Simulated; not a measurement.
# ¹²¹Sb nuclear quadrupole resonance in Th₃Sb₄

Cell: an entry of the Crystallography Open Database (COD) whose atoms were relaxed with PBE, the cell held.

Space group I-43d (No. 220); a = 9.3840 Å.

| site | Wyckoff | site symmetry | x | y | z |
| --- | --- | --- | --- | --- | --- |
| Th | 12a | -4.. | 0.3750 | 0.0000 | 0.2500 |
| Sb | 16c | .3. | 0.0799 | 0.0799 | 0.0799 |

One atom of each set is listed; the run and its k-mesh use a cell of 14 atoms with edges of 8.13, 8.13, 8.13 Å.

Level of theory: DFT, r2SCAN, plane waves and PAW, scalar-relativistic, 500 eV cutoff, Γ-centred 5×5×5 k-points, Fermi–Dirac smearing 0.05 eV.

¹²¹Sb: I = 5/2, Q = -543.0 mb (year-2017 value). Static lattice, zero field.

(1) The simulated lines lie at 6.36, 12.7 MHz. What are |C_Q|, η and |V_zz| at Sb?

Results:

(1) For I = 5/2 and η = 0 the lines are 3|C_Q|/20 and twice that; η pulls their ratio below 2. Here |C_Q| = 42.4 MHz, η = 0.00 and |V_zz| = 3.23 × 10²¹ V/m². The calculation gives V_zz negative; the lines don't show the sign. The site has 6 Th at 3.21–3.28 Å, 3 Sb at 3.53 Å.

An axis of threefold or higher order runs through Sb, so V_zz lies along it and η is zero.

Without spin–orbit coupling the gradients at and beside Th can be off by some per cent, at some sites by more. With a gap of 0.23 eV under a smearing of 0.05 eV the band edges are partly filled, so small gradients can hang on the smearing and the k-mesh. With these PAW files V_zz is typically within 2 to 3 % of all-electron values, but misses above 10 % occur on Sb.

The run behind this (14 atoms in its input) needed 2.5 min (wall time) on one thread of Arm Neoverse V2. Launch command: `dft run input.yaml --threads 1 --pin off --max-ram 3072MiB --backend cpu --events-out ev --progress --plain --runs-dir out`. The host was shared, so the time is rough. The program was a development build.
